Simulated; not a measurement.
Level of theory: DFT PBE, scalar-relativistic, plane waves, PAW. Settings: cutoff 420 eV, Γ-centred meshes spaced at most about 0.3 Å⁻¹, and about 0.25 Å⁻¹ or finer for metals (2π included), Gaussian smearing. No spin polarisation.

These are static total energies at zero pressure.

**Question.** Which of these relaxed structures of Li3Ge4N is the lowest in energy?
A.

```
Li Ge N
1.0
     3.96729    0.00000    0.00000
    -1.98364    3.43577    0.00000
     0.00000    0.00000    9.72870
Li Ge N
3 4 1
Direct
  0.00000 0.00000 0.17558
  0.33333 0.66667 0.03070
  0.66667 0.33333 0.95821
  0.00000 0.00000 0.78289
  0.33333 0.66667 0.32618
  0.66667 0.33333 0.42767
  0.66667 0.33333 0.68363
  0.00000 0.00000 0.98015
```

B.

```
Li Ge N
1.0
     6.67157    0.00000    0.00000
     0.00000    3.12100    0.00000
    -0.64428    0.00000    6.89759
Li Ge N
3 4 1
Cartesian
  4.9167 1.5605 5.2513
  2.4858 0.0000 4.7434
  0.3404 0.0000 1.0649
  1.7969 1.5605 2.5842
  2.4942 1.5605 0.0575
  4.7211 0.0000 3.0579
  4.5034 0.0000 0.4246
  3.4948 1.5605 3.5089
```

C.

```
Li Ge N
1.0
     7.08230   -1.48655    0.00000
     7.08230    1.48655    0.00000
    -1.75370    0.00000    6.78328
Li Ge N
3 4 1
Direct
  0.38432 0.38432 0.51625
  0.92803 0.92803 0.13983
  0.19134 0.19134 0.00206
  0.99493 0.99493 0.82264
  0.79837 0.79837 0.76747
  0.20204 0.20204 0.43550
  0.03269 0.03269 0.48203
  0.46827 0.46827 0.33421
```

D.

```
Li Ge N
1.0
     3.92330    0.00000    0.00000
    -1.96165    3.39768    0.00000
     0.00000    0.00000    9.97221
Li Ge N
3 4 1
Direct
  0.66667 0.33333 0.95944
  0.33333 0.66667 0.04056
  0.00000 0.00000 0.50000
  0.00000 0.00000 0.20105
  0.00000 0.00000 0.79895
  0.66667 0.33333 0.30799
  0.33333 0.66667 0.69201
  0.00000 0.00000 0.00000
```

**Answer.** A. The next of these, D, lies 73 meV/atom higher. Forms: A P3m1; D P-3m1; C Cm; B Pm. Counting Ge or Li atoms around N (for each partner element, those within 1.25 times its shortest distance or 1.15 times the sum of covalent radii, where it is the nearest in units of that sum or under 1.3; a plus sign parts groups by distance over the sum of covalent radii): A has N 2+6; D has N 8; C has N 5; B has N 6. A holds Ge–Ge nets (shortest 2.49 Å); D holds Ge–Ge nets (shortest 2.50 Å); C holds Ge–Ge units of three or more atoms (shortest 2.50 Å); B holds Ge–Ge chains (shortest 2.57 Å). All come from invented guesses.

For metals, differences of a few meV/atom aren't resolved. Cells relaxed within their symmetry can be saddle points. Some candidate types were left out of the draw beforehand, so a known form may be missing.
